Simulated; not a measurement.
A band-structure calculation of GaBSb2, ordered on the zincblende lattice (Cm) with 8 atoms a cell with a plane-wave code, at the level PBE. The cell was relaxed beforehand with r2SCAN.

Input (YAML):
```yaml
crystal:
  lattice:
    - [6.6224363766, -1.9986829383, 0.0196468647]
    - [6.6224363766, 1.9986829383, 0.0196468647]
    - [-1.1838639923, 0.0, 6.9442726506]
  atoms:
    - { symbol: B, position: [-0.0031540852, -0.0031540852, -0.0172317889] }
    - { symbol: Ga, position: [0.5033283858, 0.5033283858, 0.5041547055] }
    - { symbol: B, position: [0.2545427269, 0.2545427269, 0.7641238812] }
    - { symbol: Ga, position: [0.7462988912, 0.7462988912, 0.2437214897] }
    - { symbol: Sb, position: [0.546625111, 0.546625111, 0.1523511489] }
    - { symbol: Sb, position: [0.077752958, 0.077752958, 0.7163884641] }
    - { symbol: Sb, position: [0.8204911119, 0.8204911119, 0.9183117249] }
    - { symbol: Sb, position: [0.3041149004, 0.3041149004, 0.4681803746] }
kpoints:
  mp_grid: { grid: [6, 6, 4] }
  band_path:
    path:
      - [[0.0, 0.0, 0.0], [-0.2734096690059, 0.2734096690059, 4.019873374049e-18]]
      - [[0.2734096690059, 0.7265903309941, -3.975423745473e-17], [0.5, 0.5, -5.509218112708e-17], [0.0, 0.0, 0.0], [0.5, 0.5, -0.5], [0.2661415008837, 0.7338584991163, -0.5]]
      - [[-0.2661415008837, 0.2661415008837, -0.5], [2.430776357025e-19, 1.90258164262e-19, -0.5], [0.0, 0.0, 0.0]]
      - [[1.447721485629e-17, 0.5, -0.5], [0.0, 0.0, 0.0], [6.508063953304e-18, 0.5, -1.987711872736e-17]]
    npoints: 10
hamiltonian:
  xc: pbe
scf:
  occupations: { method: fermi_dirac, width: 0.02 }
  n_extra_bands: 6
output:
  forces: true
  stress: true
  eigenvalues: true
  write_density: true
  write_potential: true
  elf: true
  volumetric_format: npy
```

Run as `dft run input.yaml --threads 4 --pin off --max-ram 6451MiB --backend cpu --events-out ev --progress --plain --runs-dir out`. It took 48 s on 4 threads of Intel(R) Xeon(R) Processor @ 2.50GHz (Skylake/Cascade Lake) (shared host); peak host memory 1 GiB.

Abridged output:
```
scf.n_extra_bands = 6 over 46 filled bands (N_el = 92.0): the run solves 52 bands
Pseudopotential: B, paw, valence charge 3, recommended cutoff 420 eV (normal)
Pseudopotential: Ga, paw, valence charge 13, recommended cutoff 420 eV (normal)
Pseudopotential: Sb, paw, valence charge 15, recommended cutoff 420 eV (normal)
Functional definition: PBE
Crystal: 8 atoms, lattice volume = 183.924 Å³
Basis set: ecut = 420 eV, 3611 PW (Γ)
Symmetry: 2 space group operations
Space group: Cm (ITA 8)
k-points: 47 of 144 (time reversal used)
SCF converged after 8 iterations
Free energy (F): -33814.077199 eV
Internal energy: -33814.077029 eV  (E = F + TS)
E sigma→0 (E₀):  -33814.077114 eV
Entropy (-TS):   -0.000170 eV (-0.021 meV/atom)
Fermi energy:    9.489110 eV
--- Forces (eV/Å), atoms counted from 1 ---
  atom   1  B       0.00627      0.00000      0.01928
  atom   2  Ga      0.00944      0.00000    -0.03487
  atom   3  B       0.00316      0.00000      0.03114
  atom   4  Ga      0.01336      0.00000    -0.04131
  atom   5  Sb    -0.08946      0.00000    -0.16075
  atom   6  Sb      0.08178      0.00000      0.15272
  atom   7  Sb      0.05008      0.00000    -0.11663
  atom   8  Sb    -0.07464      0.00000      0.15042
--- Stress (GPa, compression-positive) ---
        1.646542       0.000000       0.038078
        0.000000       1.597456       0.000000
        0.038078       0.000000       1.780867
  P = ⅓ Tr σ = 1.6750 GPa (16.750 kbar)
--- Band table (eV; the first three rows and the last of 47) ---
  k-point 0: bands = […, 6.4987, 7.6171, 8.2795, 8.9505, 9.0082, 9.4357, 9.5717, 9.9019, 10.7224, 10.8197, …]
  k-point 1: bands = […, 6.5808, 6.6327, 7.4383, 8.1555, 8.5584, 8.9564, 10.1335, 10.4521, 11.2394, 11.4806, …]
  k-point 2: bands = […, 6.2895, 6.7778, 7.4207, 7.7856, 8.0829, 8.5060, 10.2856, 10.5548, 11.4601, 11.8015, …]
  k-point 46: bands = […, 6.2640, 6.7528, 6.9514, 7.0981, 8.1521, 8.9373, 10.0120, 10.3890, 11.0947, 11.5204, …]
```

The rows of the band table are 0: (0, 0, 0) = Γ, 1: (0, 0, 1/4), 2: (0, 0, -1/2) = A, 46: (-1/2, -1/2, -1/2) = M₂.

Levels along the path, in eV from the valence top (v1 is the last filled band, c1 the first empty one):
```tsv
point	distance (1/Å)	v1	c1
Γ	0.00	0.00	0.14
·	0.43	-0.86	1.73
C	0.86	-1.83	1.21
C₂	0.86	-1.83	1.21
·	1.14	-1.93	1.06
·	1.50	-0.76	0.29
Y₂	1.57	-0.55	0.16
·	1.76	-0.37	0.16
·	2.00	-0.02	0.14
Γ	2.05	0.00	0.14
·	2.29	-0.13	0.51
·	2.60	-0.48	0.53
M₂	2.66	-0.50	0.58
·	2.95	-1.81	1.13
·	3.32	-1.93	0.35
D	3.39	-1.93	0.27
D₂	3.39	-1.93	0.27
·	3.64	-1.74	0.59
·	4.06	-0.92	1.43
A	4.23	-0.93	0.85
·	4.36	-0.74	0.80
·	4.59	-0.10	0.33
Γ	4.68	0.00	0.14
L₂	4.68	-1.67	0.15
·	4.86	-1.81	0.57
·	5.32	-0.98	1.20
Γ	5.60	0.00	0.14
·	5.76	-0.56	0.73
·	6.17	-1.50	1.24
V₂	6.42	-2.13	1.83
```

Planar averages along the third cell vector, from rho_z.tsv and v_z.tsv (valence density with its augmentation; electrostatic potential energy of an electron, of which only differences have a meaning):

| z (Å) | ρ (e/Å³) | v_es (eV) |
| --- | --- | --- |
| 0.00 | 0.295 | 4.31 |
| 0.29 | 0.251 | 5.41 |
| 0.59 | 0.331 | 6.28 |
| 0.88 | 0.571 | 5.82 |
| 1.17 | 0.671 | 4.94 |
| 1.47 | 0.697 | 4.77 |
| 1.76 | 0.796 | 5.57 |
| 2.05 | 0.378 | 6.95 |
| 2.35 | 0.209 | 7.52 |
| 2.64 | 0.236 | 6.91 |
| 2.94 | 0.439 | 5.41 |
| 3.23 | 0.860 | 4.36 |
| 3.67 | 0.929 | 4.30 |
| 3.96 | 0.378 | 5.17 |
| 4.26 | 0.248 | 6.17 |
| 4.55 | 0.321 | 6.57 |
| 4.84 | 0.567 | 5.71 |
| 5.14 | 0.653 | 4.23 |
| 5.43 | 0.434 | 3.52 |
| 5.72 | 0.309 | 4.02 |
| 6.02 | 0.385 | 5.34 |
| 6.31 | 0.617 | 5.57 |
| 6.60 | 0.628 | 4.59 |
| 6.90 | 0.379 | 4.09 |

With PBE the gap is 0.14 eV and direct, at Γ. A second conduction valley, at L₂, lies only 10 meV higher, so their order isn't settled. With the atoms held, the mean pressure is +1.67 GPa (compression positive). The largest force is 0.18 eV/Å.

The calculation is spin-unpolarised, and the structure need not be a phase that has been made.

Spin-orbit coupling is left out, which matters wherever the heavy atoms make up the band edges.
